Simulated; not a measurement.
## SnF4: single point, PBE (computed with an electronic-structure code, plane waves, PAW)

Launched as:

```bash
dft run input.yaml --threads 4 --pin off --max-ram 8192MiB --backend cpu --events-out ev --progress --plain --runs-dir out
```

input.yaml:

```yaml
crystal:
  lattice:
    - [-2.0233328671, 2.0233328671, 3.9715419892]
    - [2.0233328671, -2.0233328671, 3.9715419892]
    - [2.0233328671, 2.0233328671, -3.9715419892]
  atoms:
    - { symbol: Sn, position: [0.0, 0.0, 0.0] }
    - { symbol: F, position: [0.5, 0.0, 0.5] }
    - { symbol: F, position: [0.0, 0.5, 0.5] }
    - { symbol: F, position: [0.237, 0.237, 0.0] }
    - { symbol: F, position: [0.763, 0.763, 0.0] }
basis:
  ecutwfc: 420
  ecutrho_ratio: 4
kpoints:
  mp_grid: { grid: [8, 8, 8] }
hamiltonian:
  xc: pbe
scf:
  occupations: { method: gaussian, width: 0.05 }
output:
  forces: true
  stress: true
  eigenvalues: true
```

Problem. What does this run give?

Solution. gap on the mesh 3.53 eV; pressure 8.4 GPa.

Output (shortened):

```
Engine: dft, aarch64-unknown-linux-gnu
Crystal: 5 atoms, lattice volume = 65.036 Å³
Basis set: ecut = 420 eV, 1273 PW (Γ), exchange–correlation on 72×72×72 points (8 copies of the dense FFT grid, shifted against one another)
Bands: 26, of which v1, the nominal top of the filled ones, is band 21 counted from 1 (20 counted from 0)
Symmetry: 16 space group operations
Space group: I4/mmm (ITA 139), of the structure as read, at distance tolerance 4.0e-5 Å
k-points: 59 of 512
Initial wavefunctions: pseudopotential atomic-orbital guess
Functional: x = pbe(κ = 0.804, μ = 0.2195149727645171), c = pbe(β = 0.06672455060314922)
[…]
SCF iter   6: F=—  HF=-9258.211668 eV  |F-HF|=—  |Δ(HF+E_count)|=   3.92e-7  Δρ=1.92e-5  dr2=1.09e-7  ethr=2.38e-10  ⟨swp⟩=6.5  Hψ=6510  notcnv=0
SCF iter   7: F=-9258.211668 eV  HF=-9258.211668 eV  |F-HF|=3.82e-10  |Δ(HF+E_count)|=   6.83e-8  Δρ=2.86e-6  dr2=2.75e-9  ethr=2.38e-10  ⟨swp⟩=5.6  Hψ=5634  notcnv=0
SCF 1 converged in 7 iterations: F = -9258.211668 eV  dr2 = 2.75e-9
  greatest PAW one-centre occupation: 0.996 electrons in one spin orbital (limit 2), on the Sn atom at site 0 (counted from 0), in its partial waves of l = 2
SCF converged after 7 iterations
Free energy (F): -9258.211668 eV
Harris-Foulkes:  -9258.211668 eV  (|F-HF|=3.82e-10)
Internal energy: -9258.211668 eV  (E = F + TS)
E sigma→0 (E₀):  -9258.211668 eV
Fermi energy:    4.491252 eV
--- Forces (eV/Å), atoms counted from 1 ---
  atom   1  Sn    -0.00000000     0.00000000     0.00000000
  atom   2  F     -0.00000000     0.00000000     0.00000000
  atom   3  F      0.00000000    -0.00000000    -0.00000000
  atom   4  F      0.00000000     0.00000000     0.57308183
  atom   5  F     -0.00000000     0.00000000    -0.57308183
--- Stress (GPa, compression-positive) ---
        8.586515      -0.000000       0.000000
       -0.000000       8.586515      -0.000000
        0.000000      -0.000000       7.903680
  P = ⅓ Tr σ = 8.3589 GPa (83.589 kbar)
```

Time: 1.9 s on 4 threads of Arm Neoverse V1 (shared host), peak memory 0.4 GiB.

Caveats: the cell was built on a prototype listed for this compound, which may not be its ambient form; the run has a pressure over 8 GPa or diagonal stresses over 5 GPa apart.
